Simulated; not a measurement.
(Y,La)N: orderings on the wurtzite lattice

Small ordered supercells, each relaxed with r2SCAN in a plane-wave code; x is the share of La. They stand for particular orderings, not for the random alloy. The cells were built from prototypes, so some may not be known phases; spin polarisation is off.

- LaY3N4 (P3m1, 8 atoms, coordination lost): it is trigonal, P3m1 (No. 156); a = 4.047 Å, c = 10.367 Å in the conventional setting, 18.38 Å³ an atom. Y is surrounded by 4 N at 2.29–2.34 Å; Y is surrounded by 5 N at 2.34–2.61 Å; Y is surrounded by 5 N at 2.32–2.57 Å; La is surrounded by 4 N at 2.36–2.65 Å; N is surrounded by 5 Y at 2.29–2.61 Å; N is surrounded by 1 Y at 2.34 Å and 3 La at 2.36 Å; N is surrounded by 4 Y at 2.32–2.34 Å; N is surrounded by 4 Y at 2.34–2.57 Å and 1 La at 2.65 Å.
- LaY3N4 (Cm, 8 atoms, coordination lost): it is monoclinic, Cm (No. 8); conventional cell a = 12.380 Å, b = 4.062 Å, c = 7.072 Å, β = 124.7°, 18.28 Å³ an atom. Y has 4 N at 2.34–2.36 Å; Y has 5 N at 2.26–2.55 Å; N has 4 Y at 2.33–2.62 Å and 1 La at 2.47 Å; N has 4 Y at 2.36–2.41 Å and 1 La at 2.70 Å; Y has 5 N at 2.36–2.62 Å; La has 5 N at 2.38–2.70 Å; N has 2 Y at 2.26–2.37 Å and 2 La at 2.38 Å; N has 4 Y at 2.34–2.55 Å and 1 La at 2.52 Å.
- LaYN2 (Pmn2_1, 8 atoms): space group Pmn2_1 (No. 31), orthorhombic; conventional cell a = 4.044 Å, b = 7.135 Å, c = 5.399 Å, 19.47 Å³ an atom. Around Y lie 4 N at 2.31–2.32 Å; around La lie 5 N at 2.44–2.89 Å; around N lie 3 Y at 2.31–2.32 Å and 1 La at 2.45 Å; around N lie 1 Y at 2.31 Å and 4 La at 2.44–2.89 Å.
- La3YN4 (P3m1, 8 atoms): space group P3m1 (No. 156), trigonal; a = 4.115 Å, c = 11.331 Å in the conventional setting, 20.77 Å³ an atom. Around Y lie 4 N at 2.23–2.39 Å; around La lie 4 N at 2.42–2.51 Å; around La lie 4 N at 2.42–2.54 Å; around La lie 4 N at 2.41–2.48 Å; around N lie 1 Y at 2.23 Å and 3 La at 2.42 Å; around N lie 4 La at 2.41–2.51 Å; around N lie 4 La at 2.42–2.54 Å; around N lie 3 Y at 2.39 Å and 1 La at 2.48 Å.
- La3YN4 (Cm, 8 atoms): the symmetry is Cm (No. 8, monoclinic); a = 13.293 Å, b = 4.113 Å, c = 7.170 Å, β = 122.4° in the conventional setting, 20.68 Å³ an atom. Around Y lie 4 N at 2.29–2.37 Å; around La lie 4 N at 2.42–2.54 Å; around N lie 1 Y at 2.29 Å and 3 La at 2.42–2.43 Å; around N lie 1 Y at 2.30 Å and 3 La at 2.43–2.54 Å; around La lie 4 N at 2.42–2.53 Å; around La lie 4 N at 2.41–2.50 Å; around N lie 4 La at 2.41–2.42 Å; around N lie 2 Y at 2.37 Å and 2 La at 2.50–2.53 Å.

d is direct, i indirect.
```
                                     cell      x  volume (Å³/atom)                   gap, r2SCAN (eV)                    gap, HSE06 (eV)                  gap, PBE0 (eV)
LaY3N4 (P3m1, 8 atoms, coordination lost)  0.250             18.38                     1.86 i (H → K)                     2.46 i (H → K)                  3.16 i (H → K)
  LaY3N4 (Cm, 8 atoms, coordination lost)  0.250             18.28          1.61 i (Γ → C₂–Y₂ (0.21))          2.16 i (Γ → C₂–Y₂ (0.21))       2.84 i (Γ → C₂–Y₂ (0.21))
                  LaYN2 (Pmn2_1, 8 atoms)  0.500             19.47     2.00 i (Γ → (0.286, 0.229, 0))     2.71 i (Γ → (0.286, 0.229, 0))  3.43 i (Γ → (0.286, 0.229, 0))
                   La3YN4 (P3m1, 8 atoms)  0.750             20.77                     1.62 i (H → Γ)                     2.31 i (H → Γ)                  3.00 i (H → Γ)
                     La3YN4 (Cm, 8 atoms)  0.750             20.68  1.88 i ((1/6, -0.432, 0.234) → Γ)  2.58 i ((1/6, -0.432, 0.234) → Γ)                 3.26 i (L₂ → Γ)
```

Spin-orbit coupling is left out.

Where an edge lies off the special points, it is a point of the mesh or the k point where a search put PBE's edge or least direct gap, reused for the other functionals, whose own edges may lie a little apart.

Coordinates of k points refer to the reciprocal vectors of the primitive cell of the runs.

The meshes of the hybrids are coarse, so their gaps aren't converged to the digits shown.

Wall times with 8 atoms in the input: PBE band structure (5 runs), 4.5 to 22 s each; r2SCAN single point (5 runs), 5.9 to 33 s each; r2SCAN relaxation (5 runs), 12 s to 2.2 min each; PBE relaxation (5 runs), 15 s to 2 min each; PBE0 single point (5 runs), 62 s to 4.9 min each; HSE06 single point (5 runs), 62 s to 5.1 min each. They ran on 4 threads of various AMD EPYC, Arm Neoverse and Intel Xeon processors. Launch command: `dft run input.yaml --threads 4 --pin off --max-ram 6451MiB --backend cpu --events-out ev --progress --plain --runs-dir out`. This isn't a like-for-like benchmark. The hosts were shared, so the times are rough. The program was a development build.
